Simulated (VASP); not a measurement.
# InNH₄: constrained RPA: how the levels kept from screening move one pair's Coulomb integrals

InNH₄, molecule in box, 6 atoms in the cell. PBE, constrained RPA for the effective Coulomb interaction; PAW potentials N_GW, In_d_GW, H_GW (PBE set).

Room added around the molecule (Å): 8; Target states: HOMO and LUMO; Empty bands asked for: 354; Cutoff of the response function (eV): 80.

## Input

INCAR.step1:
```
  ENCUT = 420
  PREC = Accurate
  ISMEAR = -1
  SIGMA = 0.02
  LASPH = T
  EDIFF = 1E-7
  GGA = PE
  ALGO = Normal
  NELM = 150
  LWAVE = T
  LCHARG = F
```

INCAR.step2, as INCAR.step1 but for:
```
- NELM = 150
+ NELM = 40
+ NELMIN = 12
+ NBANDS = 365
+ LOPTICS = T
```

INCAR.step3:
```
  ENCUT = 420
  PREC = Accurate
  ISMEAR = -1
  SIGMA = 0.02
  LASPH = T
  GGA = PE
  ALGO = CRPA
  NBANDS = 368
  ENCUTGW = 80
  PRECFOCK = Fast
  LOCALIZED_BASIS = BLOCH
  LWAVE = F
  LCHARG = F
  NTARGET_STATES = 11 12
```

INCAR.step4, as INCAR.step3 but for:
```
+ NCRPA_BANDS = 11 12
```

INCAR.step5 to INCAR.step6 change the same tag again: NCRPA_BANDS = 10 11 12 13, 9 10 11 12 13 14.

KPOINTS:
```
k-points
0
Gamma
  1 1 1
```

POSCAR:
```
InH4N
1.0
    9.7000000000      0.0000000000      0.0000000000
    0.0000000000     11.4900000000      0.0000000000
    0.0000000000      0.0000000000     10.5800000000
N In H
1 1 4
Direct
    0.4737371100      0.4036553500      0.5109546300
    0.4930670100      0.5774064400      0.5029300600
    0.4215927800      0.3608007000      0.5787051000
    0.5153969000      0.3482332400      0.4480151200
    0.5876237100      0.6282854700      0.3779395100
    0.4123762900      0.6517667600      0.6220604900
```

Commands (each step's output is kept before the next begins):
```
cat potpaw_PBE.64/N_GW/POTCAR potpaw_PBE.64/In_d_GW/POTCAR potpaw_PBE.64/H_GW/POTCAR > POTCAR
cp INCAR.step1 INCAR
mpirun -np 4 vasp_std > vasp.out
cp INCAR.step2 INCAR
mpirun -np 4 vasp_std > vasp.out
cp INCAR.step3 INCAR
mpirun -np 4 vasp_std > vasp.out
rm WFULL*.tmp
cp INCAR.step4 INCAR
mpirun -np 4 vasp_std > vasp.out
rm WFULL*.tmp
cp INCAR.step5 INCAR
mpirun -np 4 vasp_std > vasp.out
rm WFULL*.tmp
cp INCAR.step6 INCAR
mpirun -np 4 vasp_std > vasp.out
```

## Result

- Smallest screened Coulomb mean in the table (eV): 6.66
- Largest (eV): 6.98

The same integrals with different levels kept from screening:

| Transitions left out of the screening | Number of target states | Screened Coulomb mean (eV) | Screened exchange between states (eV) | Bare exchange between states (eV) |
|---|---|---|---|---|
| nothing | 2 | 6.66 | 0.40 | 1.15 |
| HOMO and LUMO (bands 11 to 12) | 2 | 6.80 | 0.58 | 1.15 |
| HOMO-1 to LUMO+1 (bands 10 to 13) | 2 | 6.82 | 0.58 | 1.15 |
| HOMO-2 to LUMO+2 (bands 9 to 14) | 2 | 6.98 | 0.61 | 1.15 |

Target levels:

| Band | Energy (eV) | Occupation |
|---|---|---|
| 11 | -5.42 | 1.00 |
| 12 | -1.51 | 0.00 |

VASP 6.6.1 took 233 s on 4 cores (Intel Xeon Platinum 8488C (Sapphire Rapids)), a shared host.
